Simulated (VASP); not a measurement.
**From an unnamed-code input to VASP: TlH (distorted rocksalt)**

Unnamed-code input

```yaml
crystal:
  lattice:
    - [-0.067, 2.6354, 2.5862]
    - [2.6765, 0.0026, 2.5167]
    - [2.6738, 2.5631, 0.0053]
  atoms:
    - { symbol: Tl, position: [0.0301, 0.0314, 0.9674] }
    - { symbol: H, position: [0.4694, 0.5099, 0.5068] }
kpoints:
  mp_grid: { grid: [8, 8, 8] }
hamiltonian:
  xc: pbesol
scf:
  occupations: { method: fermi_dirac, width: 0.02 }
  n_extra_bands: 4
output:
  forces: true
  stress: true
  eigenvalues: true
```

Write VASP inputs for this cell and level of theory.



INCAR

```
NELM = 120
GGA = PS
LREAL = .FALSE.
ISMEAR = -1
NSW = 0
ISIF = 2
LASPH = .TRUE.
ENCUT = 520
IBRION = -1
NBANDS = 14
PREC = Accurate
SIGMA = 0.02
LCHARG = .FALSE.
EDIFF = 1E-7
LWAVE = .FALSE.
```

KPOINTS

```
KPOINTS created by Atomic Simulation Environment
0
Gamma
8 8 8
0 0 0
```

POSCAR

```
Tl H
 1.0000000000000000
    -0.0670000000000000    2.6354000000000002    2.5861999999999998
     2.6764999999999999    0.0026000000000000    2.5167000000000002
     2.6738000000000000    2.5630999999999999    0.0053000000000000
 Tl  H
   1   1
Cartesian
  2.6686595199999998  2.5589501200000000  0.1619962200000000
  2.6883793900000001  2.5373615799999998  2.4999136499999999
```

VASP ran with the recommended PBE PAW datasets (14 valence electrons in the cell). Other inputs would serve too.

```csv
,unnamed code,VASP
gap between bands v and c on the k mesh,-3.72 eV (bands overlap: a metal),-3.72 eV (bands overlap: a metal)
least direct gap on the k mesh,0.22 eV,0.23 eV
pressure,-1.1 GPa,-1.2 GPa
```

Each program uses its own PAW datasets. VASP's cell holds 14 valence electrons and the unnamed code's 14. The unnamed code's stress includes a Pulay correction; VASP's doesn't.
